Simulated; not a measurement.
**PaSb (rocksalt): equation of state**

The task here is to estimate one member of a computed series from the others.

Method: DFT PBEsol, scalar-relativistic, plane waves, PAW.

1 further run of the same task is left out (set aside as unsound or not needed).

## The system as given

Symmetry: Fm-3m, No. 225, cubic system. The conventional cell has a = 6.090 Å, b = 6.090 Å, c = 6.090 Å, α = 90.00°, β = 90.00°, γ = 90.00°. Pa (site symmetry m-3m) is surrounded by 6 Sb at 3.05 Å. Around Sb (site symmetry m-3m) lie 6 Pa at 3.05 Å.

Coordinates:

```cif
data_structure
_symmetry_space_group_name_H-M 'Fm-3m'
_symmetry_Int_Tables_number 225
_cell_length_a 6.0902
_cell_length_b 6.0902
_cell_length_c 6.0902
_cell_angle_alpha 90.000
_cell_angle_beta 90.000
_cell_angle_gamma 90.000
_cell_volume 225.89
loop_
_atom_site_label
_atom_site_type_symbol
_atom_site_symmetry_multiplicity
_atom_site_Wyckoff_symbol
_atom_site_fract_x
_atom_site_fract_y
_atom_site_fract_z
_atom_site_occupancy
Pa1 Pa 4 b 0.50000 0.00000 0.00000 1
Sb1 Sb 4 a 0.00000 0.00000 0.00000 1
```

An earlier run at PBEsol left this cell at 28.237 Å³/atom and -0.01 GPa (10×10×10 mesh).

Volume factors to run: 0.980, 1.020, 0.960, 1.040.

The first run:

input.yaml

```yaml
crystal:
  lattice:
    - [0.0, 3.0246849621, 3.0246849621]
    - [3.0246849621, 0.0, 3.0246849621]
    - [3.0246849621, 3.0246849621, 0.0]
  atoms:
    - { symbol: Pa, position: [0.5, 0.5, 0.5], spin: 0.05 }
    - { symbol: Sb, position: [0.0, 0.0, 0.0] }
basis:
  ecutwfc: 420
  ecutrho_ratio: 4
kpoints:
  mp_grid: { grid: [10, 10, 10] }
hamiltonian:
  xc: pbesol
scf:
  occupations: { method: gaussian, width: 0.05 }
output:
  forces: true
  stress: true
  eigenvalues: true
  populations: true
magnetization:
  spin_polarized: true
```

Started as:

```console
$ dft run input.yaml --threads 4 --pin off --max-ram 4096MiB --backend cpu --events-out ev --progress --plain --runs-dir out
```

Among the steps run: Volume × 0.980; At 1.020 of the relaxed volume; At 0.960 of the relaxed volume; Volume × 1.040.

One of the session's tables, all rows but one given; the rest of the session is left out.

It belongs to the step «Energy and pressure against volume». 

| volume (Å³/atom) | energy (meV/atom) | pressure (GPa) |
| --- | --- | --- |
| 27.107 | 15.06 | 4.43 |
| 27.672 | ? | ? |
| 28.237 | 0.00 | -0.01 |
| 28.801 | 3.40 | -1.88 |
| 29.366 | 13.06 | -3.55 |

Q: Estimate the row for volume (Å³/atom) = 27.672 from the others.

Worked estimate for «energy (meV/atom)». A straight line through the neighbours (27.107, 15.06) and (28.237, 0.00) gives 15.06 + (0.00 − 15.06) × (27.672 − 27.107) / (28.237 − 27.107) = 7.53; a parabola fitted to 3 rows on both sides gives 3.88.

**Answer.** energy (meV/atom): 3.61; pressure (GPa): 2.09. In «energy (meV/atom)» the line misses by +3.92 and the parabola by +0.27.

Caveats from the session: Warnings in the runs' records: seeded moment not kept, given moment on shells, stability check not made.

Cost: 5 of the runs behind this (inputs of 2 atoms) took 2.9 to 7 s of wall time each (median 3.5 s), on 4 threads of Arm Neoverse V2. The hosts were shared, so the times are rough. The program was a development build.
